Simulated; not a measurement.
# Structure optimisation: arsenic, bcc

Computed with an electronic-structure code, DFT, RPBE, plane waves (420 eV) with PAW, scalar-relativistic. The PAW files were generated under PBE, with cores re-solved for the functional.

k-point mesh 13×13×13, Fermi-Dirac smearing 0.1 eV, no spin polarisation. Cell and atoms relax.

Starting structure:

```
As
1.0
    -1.66011    1.66011    1.66011
     1.66011   -1.66011    1.66011
     1.66011    1.66011   -1.66011
As
1
Direct
  0.00000 0.00000 0.00000
```

Task: What cell does the relaxation end in?

Result: Im-3m with a = 3.387 Å; 19.43 Å³ per atom against 18.30 at the start (6.2 %).

Task: How much energy does the relaxation gain?

Result: 17.0 meV per atom.

Path of the relaxation (the plane waves are chosen anew near the end, which can shift the energy a little):

```json
{"step": "0", "E − E(final) (meV/atom)": "16.97", "V (Å³/atom)": "18.301", "P (GPa)": "5.05", "max force (eV/Å)": "0.000"}
{"step": "1", "E − E(final) (meV/atom)": "6.74", "V (Å³/atom)": "20.190", "P (GPa)": "-2.65", "max force (eV/Å)": "0.000"}
{"step": "2", "E − E(final) (meV/atom)": "0.23", "V (Å³/atom)": "19.498", "P (GPa)": "-0.25", "max force (eV/Å)": "0.000"}
{"step": "3", "E − E(final) (meV/atom)": "0.17", "V (Å³/atom)": "19.428", "P (GPa)": "0.02", "max force (eV/Å)": "0.000"}
{"step": "4", "E − E(final) (meV/atom)": "0.00", "V (Å³/atom)": "19.428", "P (GPa)": "0.02", "max force (eV/Å)": "0.000"}
```

The RPBE relaxation behind this took 2.1 s of wall time on 2 threads of Intel Xeon Platinum 8488C (Sapphire Rapids). The host was shared, so the time is rough. The program was a development build.
